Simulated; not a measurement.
Calculation for SnPd3: DFT, PBE, all-electron LAPW, scalar-relativistic.

The cell comes from a relaxation on PAW files under the same functional, begun from a database entry that needn't be the ground state.

Command: `dft run input.yaml --threads 1 --pin off --max-ram 3072MiB --backend cpu --events-out ev --progress --plain --runs-dir out` It took 2.9 min on 1 thread of Arm Neoverse V2, with other jobs on the host, peak memory 1.1 GiB.

```yaml
crystal:
  lattice:
    - [4.0392960001, 0.0, 0.0]
    - [0.0, 4.0392960001, 0.0]
    - [0.0, 0.0, 4.0391211988]
  atoms:
    - { symbol: Sn, position: [0.0, 0.0, 0.0] }
    - { symbol: Pd, position: [0.0, 0.5, 0.5] }
    - { symbol: Pd, position: [0.5, 0.0, 0.5] }
    - { symbol: Pd, position: [0.5, 0.5, 0.0] }
kpoints:
  mp_grid: { grid: [9, 9, 10] }
  band_path:
    path:
      - [0.0, 0.0, 0.0]
      - [0.0, 0.5, 0.0]
      - [0.5, 0.5, 0.0]
      - [0.0, 0.0, 0.0]
      - [0.0, 0.0, 0.5]
      - [0.0, 0.5, 0.5]
      - [0.5, 0.5, 0.5]
      - [0.0, 0.0, 0.5]
      - [0.0, 0.5, 0.0]
    npoints: 14
scf:
  occupations: { method: fermi_dirac, width: 0.05 }
hamiltonian:
  xc: pbe
  pseudopotentials: { kind: all_electron, lapw: { basis_error: 0.0005 } }
output:
  forces: true
  stress: true
  eigenvalues: true
  populations: true
```

Output:

```
Warning: 32 symmetry operations that the atoms keep within the bar at which the run's group was sought (crystal.symmetry.tolerance 1.0e-5, or twice it) were not taken beside the 16 unitary ones that the detection took (of a slab, those that keep its plane). If the more symmetric cell is meant, write the vectors of crystal.lattice to more decimals, or, with the positions in fractional coordinates, give it by lengths and angles (which lays the cell in the standard orientation, to which the deck's other Cartesian keys then refer), with the lengths that are meant to be equal typed equal, the angles likewise, and each angle that the symmetry fixes typed at its exact value (of a frozen-density pass: in the run whose state it reads). The detection then takes those 32 too, where the atoms keep them as a group. The lattice (crystal.lattice as typed, or as saved on a frozen-density pass laid at its state's geometry) misses each of them by more than the tolerance, the farthest off changing a squared length by the fraction 8.7e-5. The run does not impose them: its cell is that one, or, where this deck is also told that its lattice was moved onto its group, that cell laid onto the operations that were taken. If the cell is strained on purpose, what lies past the tolerance is rightly left out.
Sn: projections on atomic orbitals take those of the free atom 1s2 2s2 2p6 3s2 3p6 3d10 4s2 4p6 4d10 5s2 5p2, of charge +0.00 (hamiltonian.pseudopotentials.projection_atoms)
Pd: projections on atomic orbitals take those of the free atom 1s2 2s2 2p6 3s2 3p6 3d10 4s2 4p6 4d10, of charge +0.00 (hamiltonian.pseudopotentials.projection_atoms)
LAPW: plane waves up to 8.314 Å⁻¹, error target 5.0e-4 eV per atom; small_component_spin mean_spin; Pd in spheres of 1.428 Å, 28 of its electrons in bands, Dirac shells []; Sn in spheres of 1.428 Å, 22 of its electrons in bands, Dirac shells [] (how accurate: hamiltonian.pseudopotentials.lapw.basis_error, Limitations)
Engine: dft
Pseudopotentials: kind: all_electron
Pseudopotential: Sn, LAPW, valence charge 22, lapw/all_electron/scalar/gaussian/Sn, Koelling and Harmon's equation, gaussian nucleus
Pseudopotential: Pd, LAPW, valence charge 28, lapw/all_electron/scalar/gaussian/Pd, Koelling and Harmon's equation, gaussian nucleus
Functional definition: PBE
  parameter kappa = 0.804
  parameter beta = 0.06672455060314922
  exchange = pbe_x(kappa = kappa, mu = beta*pi^2/3)
  correlation = pbe_c(beta = beta)
Crystal: 4 atoms, lattice volume = 65.902 Å³
Basis set: ecut = 263.35140578679045 eV, 619 PW (Γ), exchange–correlation at level 2
Bands: 64, of which v1, the nominal top of the filled ones, is band 53 counted from 1 (52 counted from 0)
Symmetry: 16 space group operations
Space group: P4/mmm (ITA 123), of the structure as read, at distance tolerance 4.0e-5 Å
k-points: 90 of 810
Non-local potential: Sn, projectors of the file, none
Non-local potential: Pd, projectors of the file, none
Initial density: superposition of atomic densities (chi_scale 0.1, normalization cell, long waves kept (reshape's long-wave potential 0.00 eV rms))
Initial wavefunctions: plane waves of lowest kinetic energy (no species holds an atomic orbital)
Functional: x = pbe(κ = 0.804, μ = 0.2195149727645171), c = pbe(β = 0.06672455060314922)
iter 1 solved again at ethr=2.08e-3 eV; its pass at ethr=1.00e-1 eV (dr2=2.21e0 eV) is discarded
SCF iter   1: F=—  HF=-580015.185157 eV  |F-HF|=—  |Δ(HF+E_count)|=         —  Δρ=5.01e-2  dr2=2.21e0  ethr=2.08e-3  ⟨swp⟩=2.0  Hψ=36720  notcnv=0
preconditioner: auto → Kerker (q_TF=auto, 2.953 Å⁻¹)  [metal: Δε(μ)=0.017 eV  Ē_g=14.490 eV  σ=0.050 eV  W_gap=0.08  n_scr=26 (ndim 8)  ℏωp=30.3 eV  f_vac=0.002  D(μ)=2.43/eV (n_scr^D=18)]
SCF iter   2: F=—  HF=-580013.327098 eV  |F-HF|=—  |Δ(HF+E_count)|=    1.86e0  Δρ=1.97e-2  dr2=5.72e-1  ethr=2.08e-3  ⟨swp⟩=3.0  Hψ=16879  notcnv=0
iter 3 solved again at ethr=4.94e-5 eV; its pass at ethr=5.40e-4 eV (dr2=5.24e-2 eV) is discarded
SCF iter   3: F=—  HF=-580011.516290 eV  |F-HF|=—  |Δ(HF+E_count)|=    1.81e0  Δρ=9.97e-3  dr2=5.25e-2  ethr=4.94e-5  ⟨swp⟩=2.0  Hψ=28145  notcnv=0
SCF iter   4: F=—  HF=-580011.491219 eV  |F-HF|=—  |Δ(HF+E_count)|=         —  Δρ=3.89e-3  dr2=1.08e-2  ethr=4.94e-5  ⟨swp⟩=2.0  Hψ=16690  notcnv=0
the basis was enlarged: its passes take 578.1 KiB over the memory plan, 1 of 1 planned eigensolver slots
SCF iter   5: F=—  HF=-580011.492961 eV  |F-HF|=—  |Δ(HF+E_count)|=   1.74e-3  Δρ=2.03e-3  dr2=3.86e-3  ethr=1.02e-5  ⟨swp⟩=2.0  Hψ=16686  notcnv=0
SCF iter   6: F=—  HF=-580011.494645 eV  |F-HF|=—  |Δ(HF+E_count)|=   1.68e-3  Δρ=1.95e-3  dr2=4.81e-3  ethr=3.65e-6  ⟨swp⟩=2.0  Hψ=16677  notcnv=0
SCF iter   7: F=—  HF=-580011.492504 eV  |F-HF|=—  |Δ(HF+E_count)|=   2.14e-3  Δρ=4.65e-4  dr2=1.69e-4  ethr=3.65e-6  ⟨swp⟩=2.0  Hψ=15466  notcnv=0
SCF iter   8: F=—  HF=-580011.492484 eV  |F-HF|=—  |Δ(HF+E_count)|=   1.95e-5  Δρ=2.37e-4  dr2=2.44e-5  ethr=1.59e-7  ⟨swp⟩=2.0  Hψ=16688  notcnv=0
SCF iter   9: F=—  HF=-580011.492490 eV  |F-HF|=—  |Δ(HF+E_count)|=   5.94e-6  Δρ=7.35e-5  dr2=3.08e-6  ethr=2.30e-8  ⟨swp⟩=2.0  Hψ=16688  notcnv=0
SCF iter  10: F=—  HF=-580011.492491 eV  |F-HF|=—  |Δ(HF+E_count)|=   5.67e-7  Δρ=1.49e-5  dr2=1.95e-7  ethr=2.90e-9  ⟨swp⟩=2.0  Hψ=16689  notcnv=0
SCF iter  11: F=-580011.492491 eV  HF=-580011.492491 eV  |F-HF|=8.73e-9  |Δ(HF+E_count)|=  3.49e-10  Δρ=4.90e-6  dr2=2.09e-8  ethr=1.84e-10  ⟨swp⟩=2.0  Hψ=16688  notcnv=0
SCF 1 converged in 11 iterations: F = -580011.492491 eV  dr2 = 2.09e-8
NSCF: frozen V_eff on 113 k-points
SCF converged after 11 iterations
Free energy (F): -580011.492491 eV
Harris-Foulkes:  -580011.492491 eV  (|F-HF|=8.73e-9)
Internal energy: -580011.485080 eV  (E = F + TS)
E sigma→0 (E₀):  -580011.488785 eV
Entropy (-TS):   -0.007411 eV (-1.853 meV/atom)
Fermi energy:    20.297716 eV
--- Per-component energies (eV) ---
  E_band       = -10056.309807
  E_kinetic    = 606672.424174
  E_xc         = -16269.128118
  E_electrostatic = -1170414.781136  (all electrons and nuclei)
  E_smearing   = -0.007411  (= −TS)
  E_closure    = 0.000000  (closes the sum)
  E_atoms      = -579994.496599  (free atoms, spherical and without spin; not in F)
  Σ components = -580011.492491   (vs F -580011.492491, Δ=0.00e0)
  Basis errors (estimates in eV, not in F): energy 1.0e-4 per atom: plane waves 8.5e-5 (6.3e-5 summed), levels above the bands 2.6e-113, relativity 2.0e-8, radial functions 1.8e-5, core shells 2.3e-8; eigenvalues (radial functions only) 4.5e-7; not estimated: angular momenta, meshes, grids; target (lapw.basis_error) 5.0e-4; muffin-tin radii Pd 1.428 Å, Sn 1.428 Å
--- Forces (eV/Å), atoms counted from 1 ---
  atom   1  Sn    -0.00000000     0.00000000     0.00000000
  atom   2  Pd     0.00000000     0.00000000     0.00000000
  atom   3  Pd     0.00000000    -0.00000000    -0.00000000
  atom   4  Pd     0.00000000    -0.00000000    -0.00000000
  max |Σ_I F_I| component: 1.58e-30 eV/Å
--- Stress (GPa, compression-positive) ---
       -0.069713       0.000000       0.000000
        0.000000      -0.069713       0.000000
        0.000000       0.000000      -0.056764
  P = ⅓ Tr σ = -0.0654 GPa (-0.654 kbar)
--- Band table (eV; the first three rows and the last of 90) ---
  k-point 0: bands = ["-303.9590", "-303.9590", "-303.9582", "-303.9525", "-303.9525", "-303.9517", "-303.9174", "-303.9174", "-303.9172", "-303.9172", "-303.9164", "-303.9164", "-303.8858", "-303.8858", "-303.8849", "-108.9968", "-64.7853", "-64.7852", "-64.7852", "-63.7188", "-63.6861", "-63.6855", "-29.5465", "-29.5465", "-29.5464", "-29.4725", "-29.4724", "-29.4724", "-29.3107", "-29.3107", "-29.3099", "-1.0496", "-1.0494", "-1.0349", "-1.0349", "-1.0348", "10.3166", "15.2745", "16.1443", "16.1448", "16.1853", "16.1857", "16.1857", "18.3243", "18.3243", "18.3248", "19.3460", "19.3469", "19.8186", "20.1997", "20.1997", "20.2002", "20.2516", "20.2524", "20.2524", "24.0923", "27.5187", "27.5192", "29.2929", "29.2929", "29.2933", "31.3355", "31.3355", "31.3363"]
  k-point 1: bands = ["-303.9590", "-303.9590", "-303.9582", "-303.9525", "-303.9525", "-303.9517", "-303.9174", "-303.9174", "-303.9172", "-303.9172", "-303.9164", "-303.9164", "-303.8858", "-303.8858", "-303.8849", "-108.9968", "-64.7853", "-64.7852", "-64.7852", "-63.7181", "-63.6862", "-63.6861", "-29.5442", "-29.5442", "-29.5430", "-29.4731", "-29.4731", "-29.4727", "-29.3137", "-29.3124", "-29.3124", "-1.0485", "-1.0464", "-1.0346", "-1.0342", "-1.0342", "10.4105", "15.3375", "16.0762", "16.2052", "16.2052", "16.2086", "16.2184", "18.1840", "18.1840", "18.2887", "19.1901", "19.3436", "19.7534", "19.7859", "19.7859", "19.8410", "20.2518", "20.8629", "20.8629", "24.4216", "27.5152", "27.5959", "29.2569", "29.2569", "29.3718", "30.9707", "31.2266", "31.2266"]
  k-point 2: bands = ["-303.9590", "-303.9590", "-303.9582", "-303.9525", "-303.9525", "-303.9517", "-303.9174", "-303.9174", "-303.9172", "-303.9172", "-303.9164", "-303.9164", "-303.8858", "-303.8858", "-303.8849", "-108.9968", "-64.7854", "-64.7852", "-64.7852", "-63.7160", "-63.6882", "-63.6861", "-29.5377", "-29.5377", "-29.5336", "-29.4752", "-29.4752", "-29.4732", "-29.3243", "-29.3169", "-29.3169", "-1.0463", "-1.0379", "-1.0342", "-1.0323", "-1.0323", "10.6840", "15.4838", "15.8498", "16.2517", "16.2517", "16.2733", "16.4298", "17.9205", "17.9205", "18.1903", "18.6550", "19.3228", "19.3774", "19.4024", "19.4024", "19.5766", "20.2522", "21.7123", "21.7123", "24.7118", "27.5074", "27.9366", "28.8499", "28.8499", "29.8407", "30.1975", "31.3621", "31.3621"]
  k-point 89: bands = ["-303.9590", "-303.9590", "-303.9582", "-303.9525", "-303.9525", "-303.9517", "-303.9174", "-303.9174", "-303.9172", "-303.9172", "-303.9164", "-303.9164", "-303.8858", "-303.8858", "-303.8849", "-108.9968", "-64.7854", "-64.7852", "-64.7852", "-63.6973", "-63.6966", "-63.6961", "-29.5673", "-29.5668", "-29.5665", "-29.5127", "-29.4102", "-29.4084", "-29.4080", "-29.2819", "-29.2796", "-1.0460", "-1.0459", "-1.0453", "-1.0026", "-1.0018", "12.1881", "15.9731", "15.9949", "16.0727", "17.3695", "17.3852", "17.4527", "17.6408", "17.7319", "17.8210", "18.4869", "18.5856", "18.6061", "18.7683", "18.7927", "19.9212", "19.9734", "20.0090", "20.9329", "21.2131", "24.9513", "25.0396", "25.2906", "33.6986", "33.8191", "34.0190", "35.3223", "35.5965"]
--- Löwdin populations: 4 sites ---
  site symbol       q [e]
     0     Sn     51.0250
     1     Pd     45.4056
     2     Pd     45.4056
     3     Pd     45.4056
  spilling = 0.004033 (of n_electrons = 188.000000)
```

populations.tsv:

```
# site	symbol	l	j	q
# orbitals = lowdin
# n_electrons = 188.000000
# spilling = 0.004033
# projection_atom_Sn: 1s2 2s2 2p6 3s2 3p6 3d10 4s2 4p6 4d10 5s2 5p2
# projection_atom_Pd: 1s2 2s2 2p6 3s2 3p6 3d10 4s2 4p6 4d10
0	Sn	0_1S	-	2.000000
0	Sn	0_2S	-	1.999989
0	Sn	0_3S	-	1.999833
0	Sn	0_4S	-	1.997637
0	Sn	0_5S	-	1.747086
0	Sn	1_2P	-	6.000000
0	Sn	1_3P	-	5.999986
0	Sn	1_4P	-	5.998283
0	Sn	1_5P	-	3.283364
0	Sn	2_3D	-	10.000000
0	Sn	2_4D	-	9.998790
1	Pd	0_1S	-	2.000000
1	Pd	0_2S	-	1.999989
1	Pd	0_3S	-	1.999820
1	Pd	0_4S	-	1.997263
1	Pd	1_2P	-	6.000000
1	Pd	1_3P	-	5.999975
1	Pd	1_4P	-	5.996185
1	Pd	2_3D	-	9.999997
1	Pd	2_4D	-	9.412388
2	Pd	0_1S	-	2.000000
2	Pd	0_2S	-	1.999989
2	Pd	0_3S	-	1.999820
2	Pd	0_4S	-	1.997263
2	Pd	1_2P	-	6.000000
2	Pd	1_3P	-	5.999975
2	Pd	1_4P	-	5.996185
2	Pd	2_3D	-	9.999997
2	Pd	2_4D	-	9.412388
3	Pd	0_1S	-	2.000000
3	Pd	0_2S	-	1.999989
3	Pd	0_3S	-	1.999820
3	Pd	0_4S	-	1.997264
3	Pd	1_2P	-	6.000000
3	Pd	1_3P	-	5.999975
3	Pd	1_4P	-	5.996186
3	Pd	2_3D	-	9.999997
3	Pd	2_4D	-	9.412384
```

Spin–orbit coupling is left out, which matters for the heavy atoms.
